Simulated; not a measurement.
Rocksalt AgI at its r2SCAN geometry, run at 2 levels of theory. These are computed values for a spin-unpolarised cell that may be hypothetical; none is a measurement.

The PBE0 input:
```yaml
crystal:
  lattice:
    - [0.0, 3.0625533078, 3.0625533078]
    - [3.0625533078, 0.0, 3.0625533078]
    - [3.0625533078, 3.0625533078, 0.0]
  atoms:
    - { symbol: Ag, position: [0.0, 0.0, 0.0] }
    - { symbol: I, position: [0.5, 0.5, 0.5] }
kpoints:
  mp_grid: { grid: [6, 6, 6] }
  band_path:
    path:
      - [0.0, 0.0, 0.0]
      - [0.5, 0.0, 0.5]
      - [0.625, 0.25, 0.625]
      - [0.375, 0.375, 0.75]
      - [0.5, 0.5, 0.5]
      - [0.5, 0.25, 0.75]
      - [0.0, 0.0, 0.5]
      - [0.0, 0.5, 0.5]
    npoints: 1
hamiltonian:
  xc: pbe0
scf:
  occupations: { method: fixed }
  n_extra_bands: 4
output:
  forces: true
  stress: true
  eigenvalues: true
```

Main results, then, where recorded, the levels near the gap in eV from the Fermi energy (columns number the bands from 0), one row a point of the path (Γ, X, U, K, L, W, L, X):
```
Crystal: 2 atoms, lattice volume = 57.449 Å³
Symmetry: 48 space group operations
Space group: Fm-3m (ITA 225)
```
```
Basis set: ecut = 420 eV, 1139 PW (Γ)
Bands: 22, of which v1, the nominal top of the filled ones, is band 18 counted from 1 (17 counted from 0)
k-points: 16 of 216
hybrid outer 1: dexx = +1.746e-2 eV, tail = 4.42e-5 eV
hybrid outer 2: dexx = +9.329e-7 eV, tail = 3.57e-8 eV, Δε = 3.44e-3 eV
Free energy (F): -15110.487152 eV
Fermi energy:    8.091079 eV
--- Stress (GPa, compression-positive) ---
        0.459172       0.000000       0.000000
        0.000000       0.459172       0.000000
        0.000000       0.000000       0.459172
  P = ⅓ Tr σ = 0.4592 GPa (4.592 kbar)
```
```tsv
band_13	band_14	band_15	band_16	band_17	band_18	band_19	band_20
-3.930	-3.930	-1.254	-1.254	-1.254	2.834	10.051	10.051
-3.646	-3.646	-3.454	-2.445	-2.445	2.489	7.248	11.385
-3.736	-3.682	-3.140	-2.756	-1.380	3.929	7.852	9.969
-3.736	-3.682	-3.140	-2.756	-1.380	3.929	7.852	9.969
-3.727	-3.727	-3.193	0.000	0.000	5.048	7.219	7.219
-3.646	-3.563	-2.938	-2.938	-2.054	4.979	7.942	8.836
-3.727	-3.727	-3.193	0.000	0.000	5.048	7.219	7.219
-3.646	-3.646	-3.454	-2.445	-2.445	2.489	7.248	11.385
```

The PBE0 gap is indirect, 2.49 eV (L to X), below the direct gap of 4.09 eV at Γ.

Task: In the first input these blocks are replaced (the band path and keys that only write files left aside):
```yaml
hamiltonian:
  xc: hf
```
What comes out?

Result:
```
Basis set: ecut = 420 eV, 1139 PW (Γ)
Bands: 22, of which v1, the nominal top of the filled ones, is band 18 counted from 1 (17 counted from 0)
k-points: 16 of 216
hybrid outer 1: dexx = +7.610e-1 eV, tail = 7.72e-3 eV
hybrid outer 2: dexx = +3.258e-4 eV, tail = 6.16e-5 eV, Δε = 7.07e-2 eV
hybrid outer 3: dexx = +5.950e-6 eV, tail = 4.79e-7 eV, Δε = 8.71e-3 eV, ΔF = 1.89e-29 eV/Å
hybrid outer 4: dexx = +2.606e-8 eV, tail = 1.21e-8 eV, Δε = 3.40e-4 eV, ΔF = 5.47e-29 eV/Å
Free energy (F): -14985.028166 eV
Fermi energy:    6.051100 eV
--- Stress (GPa, compression-positive) ---
        8.539421       0.000000       0.000000
        0.000000       8.539421       0.000000
        0.000000       0.000000       8.539421
  P = ⅓ Tr σ = 8.5394 GPa (85.394 kbar)
```
```tsv
band_13	band_14	band_15	band_16	band_17	band_18	band_19	band_20
-6.265	-6.265	-1.067	-1.067	-1.067	9.086	15.923	15.923
-6.014	-5.803	-4.587	-2.494	-2.494	8.557	12.634	17.953
-6.057	-6.045	-3.862	-3.195	-1.501	9.971	13.610	16.140
-6.057	-6.045	-3.862	-3.195	-1.501	9.971	13.610	16.140
-6.093	-6.093	-4.378	0.000	0.000	10.661	13.175	13.175
-6.014	-5.942	-3.441	-3.441	-2.112	11.114	14.255	14.671
-6.093	-6.093	-4.378	0.000	0.000	10.661	13.175	13.175
-6.014	-5.803	-4.587	-2.494	-2.494	8.557	12.634	17.953
```
Hartree-Fock gives an indirect gap of 8.56 eV, from L to X; the least direct gap is 10.15 eV at Γ. At this geometry Hartree-Fock finds +8.5 GPa, compression counted positive: its own equilibrium volume is larger. The stress of a hybrid is loosely converged here.

Totals of different functionals can't be compared.

No spin-orbit coupling is included; it can move band edges with weight on the heavy atoms by tenths of an eV.

The meshes of the hybrids are coarse, so their gaps aren't converged to the digits shown.

Time and hardware: 5 timed runs behind this (inputs of 2 atoms) needed 3.3 s to 2.9 min of wall time each (median 10 s), on 2 threads of Arm Neoverse N1. Of these: PBE band structure, 3.3 s; PBE relaxation, 5 s; r2SCAN relaxation, 10 s; PBE0 single point, 2.6 min. Launch command: `dft run input.yaml --threads 2 --pin off --max-ram 2211MiB --backend cpu --events-out ev --progress --plain --runs-dir out`. This isn't a like-for-like benchmark. The hosts were shared with other jobs. The program was a development build.
